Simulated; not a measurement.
## What a trial cell of ZnPt relaxes into

Method: DFT PBE, scalar-relativistic, plane waves, PAW. Cutoff 420 eV, Γ-centred k mesh, Gaussian smearing, no spin polarisation in the final step.

ZnPt was placed on the sites of a reported GaS cell (P6_3/mmc, No. 194), with Zn in place of Ga, Pt in place of S, at a guessed volume.

```yaml
crystal:
  lattice:
    - [3.18947, 0.00000, 0.00000]
    - [-1.59474, 2.76216, 0.00000]
    - [0.00000, 0.00000, 13.78991]
  atoms:
    - { symbol: Zn, position: [0.33333, 0.66667, 0.17000] }
    - { symbol: Zn, position: [0.66667, 0.33333, 0.67000] }
    - { symbol: Zn, position: [0.33333, 0.66667, 0.33000] }
    - { symbol: Zn, position: [0.66667, 0.33333, 0.83000] }
    - { symbol: Pt, position: [0.33333, 0.66667, 0.60000] }
    - { symbol: Pt, position: [0.66667, 0.33333, 0.10000] }
    - { symbol: Pt, position: [0.33333, 0.66667, 0.90000] }
    - { symbol: Pt, position: [0.66667, 0.33333, 0.40000] }
```

Cell and atoms relax at zero pressure; the relaxation can't lower the symmetry of the start. After a coarse first stage the cell is made exact in the group found at 0.06 Å.

Formation energies are uncorrected and refer to the elements' standard structures at the same level.

Describe the relaxed structure.

It keeps P6_3/mmc (No. 194), but not the shape of the type it started on. Conventional cell: a = 2.819 Å, c = 18.138 Å. Around Zn lie 1 Zn at 2.49 Å, 3 Pt at 2.64 Å and 6 Zn at 2.82 Å; around Pt lie 3 Zn at 2.64 Å and 9 Pt at 2.82–2.93 Å.

```xyz
8
Lattice="2.8192 0.0000 0.0000 -1.4096 2.4415 0.0000 0.0000 0.0000 18.1385" Properties=species:S:1:pos:R:3 pbc="T T T"
Zn    0.0000    1.6277    3.2902
Zn    1.4096    0.8138   12.3594
Zn    0.0000    1.6277    5.7790
Zn    1.4096    0.8138   14.8483
Pt    0.0000    1.6277   10.2855
Pt    1.4096    0.8138    1.2163
Pt    0.0000    1.6277   16.9222
Pt    1.4096    0.8138    7.8530
```

What are its volume, energy, density and gap?

The volume per atom is 15.61 Å³ and the density is 13.86 g/cm³. The energy over the elements is -0.19 eV/atom and the gap on the 18×18×2 mesh is 0 eV (a metal).

The final run used a 18×18×2 mesh on its 8-atom cell and 0.10 eV smearing. For metals, differences of a few meV/atom aren't resolved. Spin–orbit coupling is left out. A structure relaxed within its symmetry needn't be a true minimum.

Cost: 3 runs of about 4.2 core-minutes in all, on AMD EPYC 7R43 (Zen 3) (shared hosts).